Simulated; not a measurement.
Elements on the sites of an ideal bcc lattice, at a guessed lattice constant:

```yaml
crystal:
  lattice:
    - [-3.30040, -3.30040, 3.30040]
    - [-3.30040, 3.30040, -3.30040]
    - [1.65020, -4.95060, -4.95060]
  atoms:
    - { symbol: Ti, position: [0.66667, 0.66667, 0.66667] }
    - { symbol: Ti, position: [0.83333, 0.33333, 0.33333] }
    - { symbol: Ti, position: [0.00000, 0.50000, 0.00000] }
    - { symbol: Zr, position: [0.16667, 0.66667, 0.66667] }
    - { symbol: Zr, position: [0.33333, 0.83333, 0.33333] }
    - { symbol: Zr, position: [0.50000, 0.50000, 0.00000] }
    - { symbol: Ta, position: [0.33333, 0.33333, 0.33333] }
    - { symbol: Re, position: [0.66667, 0.16667, 0.66667] }
    - { symbol: Re, position: [0.16667, 0.16667, 0.66667] }
    - { symbol: Re, position: [0.83333, 0.83333, 0.33333] }
    - { symbol: Re, position: [0.50000, 0.00000, 0.00000] }
    - { symbol: Re, position: [0.00000, 0.00000, 0.00000] }
```

Cell and atoms were relaxed without symmetry on coarser meshes and computed once more. Level of theory: DFT PBE, scalar-relativistic, plane waves, PAW.

Plane waves to 420 eV, a k mesh through Γ of 7×7×5 on the computed 12-atom cell and Gaussian smearing (0.10 eV); no spin polarisation.

The relaxation ran on 3×3×2 (shifted) and then 4×4×3 k points with a smearing of 0.1 eV, from sites shaken by 0.02 Å.

Question: What does the relaxation give?

Answer: A volume of 16.97 Å³/atom and no gap on the mesh. It lies 0.14 eV/atom below the elements' standard states (static lattices, no corrections for gases). The atoms leave their sites by 0.07 Å (root mean square) and 0.11 Å at most, and the cell stretches by up to 3.0 % at fixed volume.

```yaml
crystal:
  lattice:
    - [-3.35949, -3.24023, 3.33675]
    - [-3.18478, 3.20200, -3.20267]
    - [1.70721, -4.75037, -4.86450]
  atoms:
    - { symbol: Ti, position: [0.68013, 0.67366, 0.66728] }
    - { symbol: Ti, position: [0.81703, 0.32481, 0.32888] }
    - { symbol: Ti, position: [0.98431, 0.48514, 0.99094] }
    - { symbol: Zr, position: [0.17115, 0.66985, 0.67654] }
    - { symbol: Zr, position: [0.34248, 0.84309, 0.33346] }
    - { symbol: Zr, position: [0.50091, 0.50415, 0.00047] }
    - { symbol: Ta, position: [0.31757, 0.32302, 0.33568] }
    - { symbol: Re, position: [0.67189, 0.17147, 0.67846] }
    - { symbol: Re, position: [0.15513, 0.16163, 0.66114] }
    - { symbol: Re, position: [0.84140, 0.84236, 0.33957] }
    - { symbol: Re, position: [0.50855, 0.01080, 0.99613] }
    - { symbol: Re, position: [0.99463, 0.00492, 0.00364] }
```

The final mesh leaves forces up to 0.11 eV/Å and stresses up to 0.3 GPa: the relaxation ran on a coarser mesh, so the cell's shape, its bonds and its energy belong partly to that mesh.

Spin-orbit coupling is left out, which matters for the bands of heavy elements. Spin polarisation was left out, and a magnetic state may lie lower.

Cost: 2 runs of about 7.9 core-minutes in all (earlier runs that led there not counted), on Intel Xeon Platinum 8259CL (Skylake/Cascade Lake) (shared hosts).